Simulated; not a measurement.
input.yaml

```yaml
crystal:
  lattice:
    - [-3.0771544685, 3.0771544685, 3.0771544685]
    - [3.0771544685, -3.0771544685, 3.0771544685]
    - [3.0771544685, 3.0771544685, -3.0771544685]
  atoms:
    - { symbol: Cs, position: [0.0, 0.0, 0.0] }
hamiltonian:
  xc: pbe
  pseudopotentials:
    kind: paw
    paw:
      Cs: "pseudopotentials/Cs.paw"
basis:
  ecutwfc: 420
  fft_grid_basis: typed
kpoints:
  mp_grid: { grid: [12, 12, 12], shift: [0, 0, 0] }
magnetization:
  spin_polarized: false
scf:
  occupations: { method: fermi_dirac, width: 0.1 }
```

Output

```
Engine: dft, x86_64-unknown-linux-gnu
Pseudopotentials: kind: paw
Pseudopotential: Cs, paw, valence charge 9, recommended cutoff 420 eV (normal) 
Functional definition: PBE
  parameter kappa = 0.804
  parameter beta = 0.06672455060314922
  exchange = pbe_x(kappa = kappa, mu = beta*pi^2/3)
  correlation = pbe_c(beta = beta)
Crystal: 1 atoms, lattice volume = 116.549 Å³
Basis set: ecut = 420 eV, 2243 PW (Γ)
Bands: 9, of which v1, the nominal top of the filled ones, is band 5 counted from 1 (4 counted from 0)
Symmetry: 48 space group operations
Space group: Im-3m (ITA 229), of the structure as read, at distance tolerance 4.9e-5 Å
k-points: 72 of 1728
Non-local potential: Cs, projectors of the file, l = 0: 3, l = 1: 2, l = 2: 2, l = 3: 2
PAW form: soft (Blöchl's): semilocal exchange-correlation on the pseudo side does not see the compensation charge
PAW one-centre angular grid: Cs, 194 points (default); XC on 64 Gauss nodes
Initial density: superposition of atomic densities (neutral atoms: chi_scale 0, normalization atom), corrected by the library's trained network
Initial wavefunctions: pseudopotential atomic-orbital guess
Functional: x = pbe(κ = 0.804, μ = 0.2195149727645171), c = pbe(β = 0.06672455060314922)
SCF iter   1: F=—  HF=-5670.784309 eV  |F-HF|=—  |Δ(HF+E_count)|=         —  Δρ=2.62e-4  dr2=5.83e-5  ethr=1.77e-3  ⟨swp⟩=6.1  Hψ=5382  notcnv=0
SCF iter   2: F=—  HF=-5670.784597 eV  |F-HF|=—  |Δ(HF+E_count)|=   2.87e-4  Δρ=1.58e-4  dr2=4.07e-5  ethr=6.48e-7  ⟨swp⟩=2.9  Hψ=1713  notcnv=0
SCF iter   3: F=—  HF=-5670.784625 eV  |F-HF|=—  |Δ(HF+E_count)|=   2.82e-5  Δρ=4.14e-5  dr2=4.28e-6  ethr=4.52e-7  ⟨swp⟩=2.5  Hψ=1036  notcnv=0
SCF iter   4: F=—  HF=-5670.784625 eV  |F-HF|=—  |Δ(HF+E_count)|=   2.67e-8  Δρ=1.38e-5  dr2=7.57e-7  ethr=4.75e-8  ⟨swp⟩=1.0  Hψ=648  notcnv=0
iter 5 did not close the SCF: its close was put off for the readings that it lacked (scf_convergence_deferred on its scf_iter line)
SCF iter   5: F=-5670.784625 eV  HF=-5670.784625 eV  |F-HF|=4.58e-8  |Δ(HF+E_count)|=   2.59e-7  Δρ=6.91e-6  dr2=8.37e-8  ethr=8.41e-9  ⟨swp⟩=2.4  Hψ=906  notcnv=0
SCF iter   6: F=-5670.784625 eV  HF=-5670.784625 eV  |F-HF|=1.29e-9  |Δ(HF+E_count)|=   5.91e-8  Δρ=1.31e-6  dr2=7.91e-10  ethr=9.29e-10  ⟨swp⟩=1.1  Hψ=1912  notcnv=0
SCF 1 converged in 6 iterations: F = -5670.784625 eV  dr2 = 7.91e-10
SCF converged after 6 iterations
Free energy (F): -5670.784625 eV
Harris-Foulkes:  -5670.784625 eV  (|F-HF|=1.29e-9)
Internal energy: -5670.743243 eV  (E = F + TS)
E sigma→0 (E₀):  -5670.763934 eV
Entropy (-TS):   -0.041382 eV (-41.382 meV/atom)
Fermi energy:    2.165105 eV
--- Per-component energies (eV) ---
  E_band       = -92.697203
  E_kinetic    = 140.734435
  E_local      = -396.133608  (includes V_loc(G=0)·N_el)
  E_nonlocal   = 30.213451
  E_hartree    = 138.909074
  E_xc         = -172.854292
  E_vxc        = -124.512068  (∫ρ·V_xc dr)
  E_paw        = -5066.756573  (= ΣΔE_a)
  E_vpaw       = -20.817416  (= ΣTr[D̂ρ^β])
  E_aug_tail   = -0.000001  (compensation charges beyond the density's cutoff)
  E_ewald      = -344.855729
  E_smearing   = -0.041382  (= −TS)
  E_closure    = 0.000000  (closes the sum)
  Σ components = -5670.784625   (vs F -5670.784625, Δ=0.00e0)
```

The run behind this took 4.6 s of wall time on one thread (processor not recorded). The program was a development build.
